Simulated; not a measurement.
Computed with DFT PBE, scalar-relativistic, plane waves, PAW, and for the lanthanide a 4f-in-core norm-conserving potential. Several structures of SmNb were relaxed, and the powder pattern of one of them was computed from 10° to 70° in 2θ (λ = 1.5406 Å; lines under 1 % are left out).

Cu Kα1 powder pattern (kinematic, no thermal factors).
```tsv
2θ (°)	relative intensity
17.55	1
26.46	16
30.25	30
31.55	14
35.19	100
35.54	12
40.62	14
44.85	4
47.35	9
53.73	23
55.05	18
60.87	9
62.91	4
63.59	2
63.65	2
64.56	2
65.87	16
66.09	11
69.47	3
```

Question: Which structure gives it?
A.

```
Sm Nb
1.0
     3.51695    0.00000    0.00000
     0.00000    3.51695    0.00000
     0.00000    0.00000    8.24979
Sm Nb
2 2
Direct
  0.50000 0.00000 0.82533
  0.00000 0.50000 0.17467
  0.50000 0.00000 0.42123
  0.00000 0.50000 0.57877
```

B.

```
Sm Nb
1.0
     3.40915    0.00000    0.00000
    -1.70458    2.95241    0.00000
     0.00000    0.00000   10.09582
Sm Nb
2 2
Direct
  0.33333 0.66667 0.65828
  0.66667 0.33333 0.34172
  0.33333 0.66667 0.09222
  0.66667 0.33333 0.90778
```

C.

```
Sm Nb
1.0
     5.41894    0.00000    0.00000
    -2.70947    4.69294    0.00000
     0.00000    0.00000    8.16708
Sm Nb
4 4
Direct
  0.00000 0.00000 0.00000
  0.00000 0.00000 0.50000
  0.33333 0.66667 0.25000
  0.66667 0.33333 0.75000
  0.33333 0.66667 0.60227
  0.66667 0.33333 0.10227
  0.66667 0.33333 0.39773
  0.33333 0.66667 0.89773
```

Answer: B. Its strongest line, at 2θ = 35.19°, has d = λ/(2 sin θ) = 2.549 Å and is the (1 0 2) reflection of the conventional P-3m1 cell with a = 3.409 Å, c = 10.096 Å. The others have their strongest lines at 33.5° (A); 33.0° (C).

The cells needn't be stable.

The lanthanide is trivalent by construction, without f bands, f moments or other valences.
